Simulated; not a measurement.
# Equation of state of silicon, diamond

All numbers below come from DFT, LDA (PW92), plane waves (420 eV) with PAW, scalar-relativistic. (PAW data from PBE, frozen cores regenerated.)

The cell is scaled uniformly from the relaxed one, with fractional coordinates and shape fixed. Energies are extrapolated to zero smearing, pressures are those at the given smearing. Magnetic state: spin not included.

```csv
V (Å³/atom),E − E₀ (meV/atom),P (GPa)
17.353,105.3,15.97
18.142,43.1,9.49
18.931,9.8,4.21
19.719,0.0,-0.07
20.508,9.2,-3.54
21.297,33.7,-6.34
22.086,70.7,-8.60
```

(1) Fit a third-order Birch-Murnaghan equation.

## Answers

(1) V₀ = 19.71 Å³/atom, B₀ = 96 GPa, B₀′ = 4.2.

Cost: 7 timed runs behind this (inputs of 2 atoms) took 0.98 to 1.5 s of wall time each (median 1.2 s), on one thread (processor not recorded). The program was a development build.
